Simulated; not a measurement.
YbSi₂: Boltzmann equation against the high-temperature formula — the program, plane waves and PAW

Space group P6/mmm (No. 191), 3 atoms in the cell of the first input below: a = 4.045 Å, b = 4.045 Å, c = 3.936 Å, α = 90.00°, β = 90.00°, γ = 120.00°.

The cell was built from a prototype of a structure type listed for this compound, relaxed without spin–orbit coupling to zero pressure (pressure 0.0 GPa with this functional, without spin–orbit coupling). Functional: PBE.

Input:

```yaml
crystal:
  lattice:
    - [4.0452146417, 0.0, 0.0]
    - [-2.0226073209, 3.5032586435, 0.0]
    - [0.0, 0.0, 3.9359131905]
  atoms:
    - { symbol: Yb, position: [0.0, 0.0, 0.0] }
    - { symbol: Si, position: [0.3333333333, 0.6666666667, 0.5] }
    - { symbol: Si, position: [0.6666666667, 0.3333333333, 0.5] }
basis:
  ecutwfc: 420
  ecutrho_ratio: 4
kpoints:
  mp_grid: { grid: [10, 10, 8] }
hamiltonian:
  xc: pbe
scf:
  occupations: { method: methfessel_paxton, width: 0.2 }
output: {}
phonons:
  supercell: [2, 2, 2]
  qpath:
    path:
      - [[0.0, 0.0, 0.0], [0.5, 0.0, 0.0], [0.33333333, 0.33333333, 0.0], [0.0, 0.0, 0.0], [0.0, 0.0, 0.5], [0.5, 0.0, 0.5], [0.33333333, 0.33333333, 0.5], [0.0, 0.0, 0.5]]
      - [[0.5, 0.0, 0.5], [0.5, 0.0, 0.0]]
      - [[0.33333333, 0.33333333, 0.5], [0.33333333, 0.33333333, 0.0]]
    npoints: 6
  electrical_resistivity: { mesh: [20, 20, 16], temperatures: [50, 100, 200, 300, 500] }
  superconductivity: { mesh: [20, 20, 16], eliashberg_equations: false }
```

```bash
dft run input.yaml --threads 8 --pin off --max-ram 15360MiB --backend cpu --events-out ev --progress --plain --runs-dir out
```

Time: 4.1 min on 8 threads of Arm Neoverse V1, on a shared host, peak memory 4.7 GiB.

λ_tr,xx from the finest mesh down: 0.336, 0.397, 0.380. The next coarser mesh moves the resistivity at 300 K by 17 % along the axis that moves most.

The run gives λ_tr,xx = 0.336 and a Drude plasma energy ħω_p,xx = 4.26 eV.

Problem. Estimate the resistivity along x at 300 K from the high-temperature formula.

Solution. ħ/τ = 2π λ_tr k_B T = 0.0546 eV and ρ = 1/(ε0 ω_p² τ) = 22.37 μΩ cm. The Boltzmann solution gives 20.30 μΩ cm, so the estimate is 10 % high; λ_tr itself still moves by 18 % between the two finest meshes.

| T (K) | ρ_xx (μΩ cm) | ρ_zz (μΩ cm) | formula, xx | R_H, field along x (10⁻¹¹ m³/C) | R_H, field along z (10⁻¹¹ m³/C) |
| --- | --- | --- | --- | --- | --- |
| 50 | 1.25 | 1.78 | 3.73 | 110 | 29 |
| 100 | 4.60 | 7.01 | 7.46 | 79.3 | 14.8 |
| 200 | 12.35 | 19.02 | 14.91 | 72.4 | 12.4 |
| 300 | 20.30 | 31.34 | 22.37 | 71 | 12.7 |
| 500 | 35.63 | 56.04 | 37.28 | 67 | 13.3 |

R_H depends on the direction of the field. At 300 K the next coarser mesh moves R_H by up to 4 %.

At 50 K the solution is 0.34 times the linear formula, and at 500 K 0.96 times. The formula is meant for temperatures above the phonon energies and for bands that vary little within k_B T.

Caveats: 4f levels without a Hubbard U lie too near the Fermi level; no spin-orbit coupling, which matters for these elements; not converged in the fine mesh; small supercell, couplings not converged in it.
